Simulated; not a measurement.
The calculation used DFT PBE, scalar-relativistic, plane waves, PAW. All cells share a 420 eV cutoff and Γ-centred k meshes spaced about 0.3 Å⁻¹ or finer (0.25 for metals, 2π included). No spin polarisation.

Structures of Cu3SbP4, relaxed with PBE:

A.

Space group Pmm2 (No. 25). a = 3.851 Å, b = 7.690 Å, c = 5.250 Å, α = 90.00°, β = 90.00°, γ = 90.00°
| atom | site | symmetry | x | y | z |
| --- | --- | --- | --- | --- | --- |
| Cu | 2h | m.. | 0.5000 | 0.2408 | 0.2506 |
| Cu | 1a | mm2 | 0.0000 | 0.0000 | 0.7243 |
| Sb | 1b | mm2 | 0.0000 | 0.5000 | 0.7750 |
| P | 2g | m.. | 0.0000 | 0.2148 | 0.0230 |
| P | 1c | mm2 | 0.5000 | 0.0000 | 0.5026 |
| P | 1d | mm2 | 0.5000 | 0.5000 | 0.4511 |

B.

Space group P-43m (No. 215). a = 5.380 Å, b = 5.380 Å, c = 5.380 Å, α = 90.00°, β = 90.00°, γ = 90.00°
| atom | site | symmetry | x | y | z |
| --- | --- | --- | --- | --- | --- |
| Cu | 3c | -42.m | 0.5000 | 0.5000 | 0.0000 |
| Sb | 1a | -43m | 0.0000 | 0.0000 | 0.0000 |
| P | 4e | .3m | 0.2715 | 0.2715 | 0.2715 |

C.

Space group Amm2 (No. 38). a = 3.805 Å, b = 7.691 Å, c = 10.662 Å, α = 90.00°, β = 90.00°, γ = 90.00°
```json
{"atom": "Cu", "site": "2a", "symmetry": "mm2", "x": "0.0000", "y": "0.5000", "z": "0.4930"}
{"atom": "Cu", "site": "4e", "symmetry": "m..", "x": "0.5000", "y": "0.7392", "z": "0.2503"}
{"atom": "Sb", "site": "2a", "symmetry": "mm2", "x": "0.0000", "y": "0.5000", "z": "0.0100"}
{"atom": "P", "site": "2b", "symmetry": "mm2", "x": "0.5000", "y": "0.5000", "z": "0.8520"}
{"atom": "P", "site": "4d", "symmetry": "m..", "x": "0.0000", "y": "0.2244", "z": "0.1353"}
{"atom": "P", "site": "2b", "symmetry": "mm2", "x": "0.5000", "y": "0.5000", "z": "0.3737"}
```

With PBE the energies per atom relative to A are: B −30 meV, C +9 meV.

Question: Does r2SCAN, as single points on these cells at 500 eV, keep the order?

Answer: Two of them come within 10 meV/atom on cells that aren't relaxed at this level, so their order isn't resolved.

| cell | group | coarse PBE screen (meV/atom, to 10) | PBE, fine mesh (meV/atom) | r2SCAN at the PBE cell (meV/atom) | r2SCAN pressure (GPa) | gap PBE (eV) | gap r2SCAN (eV) |
| --- | --- | --- | --- | --- | --- | --- | --- |
| A | Pmm2 | 0 | 0 | 0 | -2.3 | 0.00 | 0.00 |
| B | P-43m | -50 | -30 | -35 | -2.2 | 0.00 | 0.00 |
| C | Amm2 | 10 | 9 | 9 | -2.2 | 0.00 | 0.00 |

Energies count from A, gaps are read on the mesh, and pressure is positive in compression.

Even the lowest cell shown lies +0.10 eV/atom against the elements' standard structures at this level. For metals, differences of a few meV/atom aren't resolved. Spin–orbit coupling, which can matter for Sb, is left out. With atoms moved at random, B came back. A and C had no clear such test and can be saddle points.

Wall-clock times, where recorded: r2SCAN single point (3 runs, 8 atoms), 40 s to 2.6 min each on one thread; PBE phonon run, 3.9 min on 3 threads; PBE cell relaxation (3 runs, 8 atoms), 94 s to 13 min each on one thread. They ran on Arm Neoverse V1. Launch command of the longest: `dft run input.yaml --threads 1 --pin off --max-ram 2560MiB --backend cpu --events-out ev --progress --plain --runs-dir out`. This isn't a like-for-like benchmark. The hosts were shared, and the program was a development build.
